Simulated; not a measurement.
The calculation used DFT PBE, scalar-relativistic, plane waves, PAW. All cells share a 420 eV cutoff and Γ-centred k meshes spaced at most about 0.3 Å⁻¹ (about 0.25 or finer for metals, 2π included). No spin polarisation in the final relaxations.

All energies are static (0 K, no zero-point motion).

Two relaxed structures of PdPtSe2:

A.

```yaml
crystal:
  lattice:
    - [-3.23362, 3.23362, 3.34017]
    - [3.23362, -3.23362, 3.34017]
    - [3.23362, 3.23362, -3.34017]
  atoms:
    - { symbol: Pd, position: [0.25000, 0.25000, 0.00000] }
    - { symbol: Pd, position: [0.75000, 0.75000, 0.00000] }
    - { symbol: Pt, position: [0.75000, 0.25000, 0.50000] }
    - { symbol: Pt, position: [0.25000, 0.75000, 0.50000] }
    - { symbol: Se, position: [0.71778, 0.21778, 0.93556] }
    - { symbol: Se, position: [0.21778, 0.28222, 0.50000] }
    - { symbol: Se, position: [0.28222, 0.78222, 0.06444] }
    - { symbol: Se, position: [0.78222, 0.71778, 0.50000] }
```

B.

```yaml
crystal:
  lattice:
    - [5.05293, 0.00000, 0.00000]
    - [0.00000, 5.05293, 0.00000]
    - [0.00000, 0.00000, 2.84691]
  atoms:
    - { symbol: Pd, position: [0.50000, 0.50000, 0.50000] }
    - { symbol: Pt, position: [0.00000, 0.00000, 0.00000] }
    - { symbol: Se, position: [0.50000, 0.00000, 0.00000] }
    - { symbol: Se, position: [0.00000, 0.50000, 0.00000] }
```

Task: Which form is favoured at zero pressure, and by what margin per atom?

Result: B is lower, by 29 meV/atom. A has Pd and Pt ordered on caesium chloride sites, space group I4/mcm (No. 140), 17.5 Å³/atom and no gap on its mesh; B has space group P4/mmm (No. 123), 18.2 Å³/atom and no gap. Counting Se atoms around Pd and Pt (those within 1.25 times the shortest such distance or 1.15 times the sum of covalent radii; a plus sign parts nearer from farther groups), A has Pd 8, Pt 4+4 and B has Pd 8, Pt 4. The lower one is the more open, so pressure narrows the difference. Even the lower one lies +0.04 eV/atom against the reference forms of the elements (uncorrected), so neither is stable at this level. Both come from invented guesses. A third cell relaxed alike, in P-3m1, lies 223 meV/atom below the lower of the two.

These runs have no spin–orbit coupling, which can matter for Pt. Cells relaxed within their symmetry can be saddle points.

Time and hardware: 3 of the runs behind this (PBE cell relaxation; inputs of 4 to 8 atoms) took 2 to 11 min of wall time each, on one thread of Arm Neoverse V2. Launch command: `dft run input.yaml --threads 1 --pin off --max-ram 2560MiB --backend cpu --events-out ev --progress --plain --runs-dir out`. The hosts were shared, so the times are rough. The program was a development build.
